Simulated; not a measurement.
# CdSe: the band gap up the ladder of functionals

An exercise on one series of results from a longer session: the logs are not shown, and one member is left open.

Code: an electronic-structure code. PAW datasets, plane waves. Values at 0 K without nuclear motion; spin polarisation is off, and the phase may be a hypothetical one.

## The cell

The cell was relaxed beforehand with r2SCAN.

In-plane lattice: a = 4.413 Å, b = 4.413 Å, γ = 120.0°; thickness between the outer nuclei 0.11 Å. Near Cd stand 3 Se at 2.55 Å; near Se stand 3 Cd at 2.55 Å.

As a file:

```cif
data_structure
_symmetry_space_group_name_H-M 'P 1'
_symmetry_Int_Tables_number 1
_cell_length_a 4.4131
_cell_length_b 4.4131
_cell_length_c 24.6000
_cell_angle_alpha 90.000
_cell_angle_beta 90.000
_cell_angle_gamma 120.000
_cell_volume 414.91
loop_
_atom_site_label
_atom_site_type_symbol
_atom_site_fract_x
_atom_site_fract_y
_atom_site_fract_z
_atom_site_occupancy
Cd1 Cd 0.33333 0.66667 0.33106 1
Se1 Se 0.66667 0.33333 0.33561 1
```
Two periodic directions, a and b.

Set-up of the first run:

The input, input.yaml:

```yaml
crystal:
  lattice:
    - [4.4131072558, 0.0, 0.0]
    - [-2.2065536279, 3.8218629931, 0.0]
    - [0.0, 0.0, 24.6]
  atoms:
    - { symbol: Cd, position: [0.3333333333, 0.6666666667, 0.3310588285] }
    - { symbol: Se, position: [0.6666666667, 0.3333333333, 0.3356078382] }
  periodic: [true, true, false]
kpoints:
  mp_grid: { grid: [6, 6, 1] }
  band_path:
    path:
      - [0, 0, 0]
      - [0.5, 0, 0]
      - [0.3333333333333, 0.3333333333333, 0]
      - [0, 0, 0]
    npoints: 10
hamiltonian:
  xc: pbe
scf:
  occupations: { method: fermi_dirac, width: 0.02 }
  n_extra_bands: 4
output:
  forces: true
  stress: true
  eigenvalues: true
```

Run with:

```console
$ dft run input.yaml --threads 2 --pin off --max-ram 29491MiB --backend cpu --events-out ev --progress --plain --runs-dir out
```

Among the steps run: PBE band path; r2SCAN; HSE06; PBE+SOC at the same geometry; PBE0; LDA; HSE06+SOC; Hartree-Fock; r2SCAN0 at the same geometry.

One of the session's tables, all rows but one given; the rest of the session is left out.

| level | gap (eV) |
| --- | --- |
| PBE | 1.17 |
| r2SCAN | ? |
| HSE06 | 2.14 |
| PBE+SOC | 1.07 |
| PBE0 | 2.79 |
| LDA | 0.91 |
| HSE06+SOC | 2.02 |
| Hartree-Fock | 7.95 |
| r2SCAN0 | 3.08 |

**Question.** Estimate the row for r2SCAN.

**Answer.** gap (eV): 1.66. In the column «gap (eV)» it lies between PBE (1.17) and HSE06+SOC (2.02).

In words: LDA gives the least gap, 0.91 eV, and Hartree-Fock the largest, 7.95 eV. PBE reaches 55 % of the HSE06 value, and r2SCAN 77 %. PBE0 lies 0.64 eV above HSE06, which differs from it by screening the long-range exchange. The levels disagree on whether the gap is direct.

To keep in mind: Warnings in the runs' records: stress exchange threshold loose, stress scf threshold loose, xc potential rough in thin density.

Timing: 9 timed runs behind this (inputs of 2 atoms) took 5.2 to 68 s of wall time each (median 42 s), on 2 threads of AMD EPYC 7R13 (Zen 3), plus one NVIDIA H100 GPU for 6 of the runs. Among them: LDA single point, 5.2 s on 2 threads; PBE band structure, 8.5 s on 2 threads; r2SCAN single point, 13 s on 2 threads; r2SCAN0 single point, 44 s on one NVIDIA H100 GPU, with 2 threads; HSE06 single point, 52 s on one NVIDIA H100 GPU, with 2 threads; PBE0 single point, 59 s on one NVIDIA H100 GPU, with 2 threads. Each time covers all that its run computed. The hosts were shared, and the program was a development build.
